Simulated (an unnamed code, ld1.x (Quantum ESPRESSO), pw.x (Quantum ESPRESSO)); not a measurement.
From atom to crystal: TM potential for cadmium (Cd)

| Property | Result |
| --- | --- |
| Element | Cd (Z = 48) |
| Generator | ld1.x (Quantum ESPRESSO) 7.5 |
| Type | norm-conserving Troullier–Martins (Kleinman–Bylander form) |
| Functional | PBEsol |
| Relativity | scalar-relativistic |
| Frozen core | [Kr] |
| Valence charge | 12 |
| Reference configuration | 4d10 5s2 5p0 |
| Partial waves | 5p (bound, empty): rc 2.70 bohr; 4d (bound): rc 1.60 bohr; 5s (bound): rc 1.70 bohr |
| Local potential | the s channel |
| Core correction | Bessel-smoothed model core inside 1.14 bohr |

Atomic tests: cutoffs needed: 70 Ry and 120 Ry (the cutoffs (Ry, on a coarse ladder) from which the occupation-weighted sum of valence levels, in a spherical-Bessel basis at the reference potential, stays within 10 and 1 mRy of its value at 400 Ry); ghost test: no extra level below or beside the all-electron valence levels (p, d, s, f tested) (spherical-Bessel basis up to 400 Ry, 20 bohr box); largest excitation error: -238 meV (all-electron minus pseudo) for 4d9 5s0 5p0, out of 7 test configurations.

Crystal test: bcc Cd in pw.x 7.5, no spin, 13³ k-points, Fermi–Dirac smearing 0.01 Ry, cutoffs 145/580 Ry. The reference is all-electron LAPW (unnamed code) with the same functional, mesh and smearing; V0 and B0 come from Birch–Murnaghan fits to the pressures at five volumes. Errors are pseudo minus all-electron; Δ is the rms difference of the E(V) curves that follow from these fits, minima aligned, over ±6 % about the mean V0. Mesh and smearing are coarse, so the numbers serve the comparison and aren't converged zero-temperature values; the lattice is a test structure that the element need not adopt.

```json
{"V (Å³/atom)": "20.149", "P all-electron (GPa)": "3.69", "P pseudo (GPa)": "5.21"}
{"V (Å³/atom)": "20.680", "P all-electron (GPa)": "1.90", "P pseudo (GPa)": "3.26"}
{"V (Å³/atom)": "21.210", "P all-electron (GPa)": "0.38", "P pseudo (GPa)": "1.60"}
{"V (Å³/atom)": "21.740", "P all-electron (GPa)": "-0.90", "P pseudo (GPa)": "0.18"}
{"V (Å³/atom)": "22.270", "P all-electron (GPa)": "-1.99", "P pseudo (GPa)": "-1.02"}
```

All-electron: a0 = 3.496 Å (V0 = 21.36 Å³/atom), B0 = 53.6 GPa.

Pseudopotential: mean pressure error (GPa): +1.23; a0 (Å): 3.520; a0 error (%): +0.71; B0 error (%): -2.4; Δ (meV/atom): 5.3. This is a poor potential for the solid.

Task: At the middle volume, how do free energy and pressure move when the wave cutoff is lowered (ecutrho kept at four times it)?

Result:

```csv
cutoff (Ry),shift of F (meV/atom),shift of P (GPa)
65,+283.6,-18.27
87,+25.7,+0.01
116,+7.7,-0.31
```

The run at the middle volume (84 k-points, 7 iterations) took about 58 s on one core of a shared host (Neoverse-V1, 32 threads, 247 GiB, load 32).
